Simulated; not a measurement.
All numbers below come from an electronic-structure code, DFT PBE, scalar-relativistic, plane waves, PAW. Several structures of ZnCd2Se3 were relaxed, and the powder pattern of one of them was computed from 10° to 70° in 2θ (λ = 1.5406 Å; lines under 1 % are left out).

Cu Kα1 powder pattern (kinematic, no thermal factors).
```tsv
2θ (°)	relative intensity
15.05	37
22.65	46
27.90	3
30.36	4
32.77	16
33.28	16
34.16	100
36.70	5
38.21	15
38.66	21
45.27	9
45.66	47
47.77	29
48.43	3
50.37	6
51.55	1
53.49	17
57.66	3
58.16	7
59.14	5
60.13	4
62.76	13
63.07	9
63.16	1
65.41	3
67.92	5
68.31	9
69.87	9
```

Question: Which structure gives it?
A. Space group P-4m2 (No. 115), tetragonal, a = 3.805 Å, c = 11.767 Å. Zn is surrounded by 4 Se at 2.69 Å; Cd has 5 Se at 2.76–2.83 Å; around Se on a site of symmetry 2mm lie 5 Cd at 2.76–2.83 Å; 1 more site not described.
B. Space group P6/mmm (No. 191), hexagonal, a = 6.987 Å, c = 3.930 Å. Zn is surrounded by 6 Se at 3.49 Å and 2 Zn at 3.93 Å (long against the sum of covalent radii); Cd has 6 Se at 2.82 Å; around Se lie 4 Cd at 2.82 Å, 4 Se at 3.49 Å and 2 Zn at 3.49 Å.
C. Space group P3m1 (No. 156), trigonal, a = 4.265 Å, c = 10.521 Å. Zn has 4 Se at 2.48–2.57 Å; Cd on its first site has 4 Se at 2.65–2.68 Å; around Se on its first site lie 3 Zn at 2.57 Å and 1 Cd at 2.68 Å; 3 more sites not described.

Answer: A. Its strongest line, at 2θ = 34.16°, has d = λ/(2 sin θ) = 2.623 Å and is the (1 1 1) reflection of the conventional P-4m2 cell with a = 3.805 Å, c = 11.767 Å. The others have their strongest lines at 37.5° (B); 25.5° (C).

The cells needn't be stable.
